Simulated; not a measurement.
Runs of the program on TaTe. The structure is cubic, space group Pm-3m (No. 221). The conventional cell has a = 3.617 Å, b = 3.617 Å, c = 3.617 Å, α = 90.00°, β = 90.00°, γ = 90.00°. Ta (site symmetry m-3m) is surrounded by 8 Te at 3.13 Å. Te (site symmetry m-3m) is surrounded by 8 Ta at 3.13 Å. The cell was built by a generator and needn't be a form met in nature.

| task | level | cell | k mesh | smearing | atoms under strain | gap on the mesh (eV) | pressure (GPa) | relaxed volume (Å³/atom) |
| --- | --- | --- | --- | --- | --- | --- | --- | --- |
| single point | PBE | as given | 7 × 7 × 7 | gaussian 0.028 eV | - | none | -16.5 | - |
| relaxation of cell and atoms | PBE+D4 | relaxed | 7 × 7 × 7 | fermi-dirac 0.05 eV | - | none | 0.0 | 19.45 |
| elastic constants | PBE | as given | 5 × 5 × 5 | fermi-dirac 0.05 eV | relaxed | none | (a) | - |
| phonons | PBE | as given | 5 × 5 × 5 | fermi-dirac 0.05 eV | - | none | - | - |
| single point | PBE | as given | 7 × 7 × 7 | gaussian 0.026 eV | - | none | -16.5 | - |
| single point | PBE | as given | 7 × 7 × 7 | gaussian 0.027 eV | - | none | -16.5 | - |
| single point | PBE | as given | 7 × 7 × 7 | gaussian 0.025 eV | - | none | -16.5 | - |
| relaxation of cell and atoms | PBE+D3(BJ) | relaxed | 7 × 7 × 7 | fermi-dirac 0.05 eV | - | none | 0.0 | 19.23 |

Alike in all rows: potentials or basis built-in PAW; no spin polarisation; cutoff (eV) 420.

Problem. Estimate the missing entries.

Solution. (a) -16.4.

Caveats: so large a pressure means that the cell lies far from this level's equilibrium, or that cutoff or potentials fall short (some runs); the volume moved by over 15 % (some runs); the plane-wave basis is chosen anew once the cell has moved, so the energies of steps on either side of that aren't comparable (some runs); pairwise dispersion overbinds metals, which lowers pressure and volume (some runs); the cell is more than 3 GPa from zero pressure, which shifts response properties (some runs); elastic constants of metals need much finer meshes, so these are rough (some runs).

A k mesh can miss the band edges, and the runs leave out spin-orbit coupling on Ta, Te.

A gap of «none» marks a metal or a gap under the smearing width.

Wall times: PBE single point (4 runs, 2 atoms), 1.4 to 1.5 s each; PBE elastic-constant run (2 atoms), 4 s; PBE phonon run, 5.1 s; PBE+D4 cell relaxation (2 atoms), 6.8 s; PBE+D3(BJ) cell relaxation (2 atoms), 7.4 s. They ran on 2 threads of Intel Xeon at 2.7 GHz. Launch command: `dft run input.yaml --threads 2 --pin off --max-ram 5632MiB --backend cpu --events-out ev --progress --plain --runs-dir out`. Each time covers all that its run computed. The hosts were shared, and the program was a development build.
